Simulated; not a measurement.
Level of theory: DFT PBE, scalar-relativistic, plane waves, PAW. Settings: cutoff 420 eV, Γ-centred meshes spaced at most about 0.3 Å⁻¹, and about 0.25 Å⁻¹ or finer for metals (2π included), Gaussian smearing. Collinear spin in cells that started with moments and kept them past the coarse steps, no spin elsewhere.

All energies are static (0 K, no zero-point motion). All come from trial cells, and lower structures may exist.

Question: Which of these relaxed structures of IrAuC6N6 is the lowest in energy?
1.

```
CELL_PARAMETERS angstrom
0.00000 5.37079 5.37079
5.37079 0.00000 5.37079
5.37079 5.37079 0.00000
ATOMIC_POSITIONS crystal
Ir 0.50000 0.50000 0.50000
C 0.79403 0.20597 0.20597
C 0.20597 0.79403 0.20597
C 0.20597 0.20597 0.79403
C 0.20597 0.79403 0.79403
C 0.79403 0.20597 0.79403
C 0.79403 0.79403 0.20597
Au 0.00000 0.00000 0.00000
N 0.68564 0.31436 0.31436
N 0.31436 0.68564 0.31436
N 0.31436 0.31436 0.68564
N 0.31436 0.68564 0.68564
N 0.68564 0.31436 0.68564
N 0.68564 0.68564 0.31436
```

2.

```
CELL_PARAMETERS angstrom
0.00000 5.34954 5.34954
5.34954 0.00000 5.34954
5.34954 5.34954 0.00000
ATOMIC_POSITIONS crystal
Ir 0.00000 0.00000 0.00000
C 0.81171 0.18829 0.18829
C 0.18829 0.81171 0.18829
C 0.18829 0.18829 0.81171
C 0.18829 0.81171 0.81171
C 0.81171 0.18829 0.81171
C 0.81171 0.81171 0.18829
Au 0.50000 0.50000 0.50000
N 0.70299 0.29701 0.29701
N 0.29701 0.70299 0.29701
N 0.29701 0.29701 0.70299
N 0.29701 0.70299 0.70299
N 0.70299 0.29701 0.70299
N 0.70299 0.70299 0.29701
```

Answer: 2. It has space group Fm-3m (No. 225); the next, 1, with space group Fm-3m (No. 225), lies 136 meV/atom higher. Largest moments: 2 1.0 μB, 1 no spin. The shortest distance is 1.16 Å (C–N) in the lowest and 1.16 Å (C–N) in the next. Even the lowest lies +0.56 eV/atom against the elements.

These runs have no spin–orbit coupling, which can matter for Au and Ir. Another magnetic order may lie lower. Cells relaxed within their symmetry can be saddle points. Some candidate types were left out of the draw beforehand, so a known form may be missing.

Of two of the runs behind this (PBE cell relaxation; inputs of 14 atoms), the shorter took 42 s of wall time and the longer 62 s, on one thread of AMD EPYC 9R14 (Zen 4) or Intel Xeon Platinum 8488C (Sapphire Rapids). Launch command: `dft run input.yaml --threads 1 --pin off --max-ram 2560MiB --backend cpu --events-out ev --progress --plain --runs-dir out`. The hosts were shared, so the times are rough. The program was a development build.
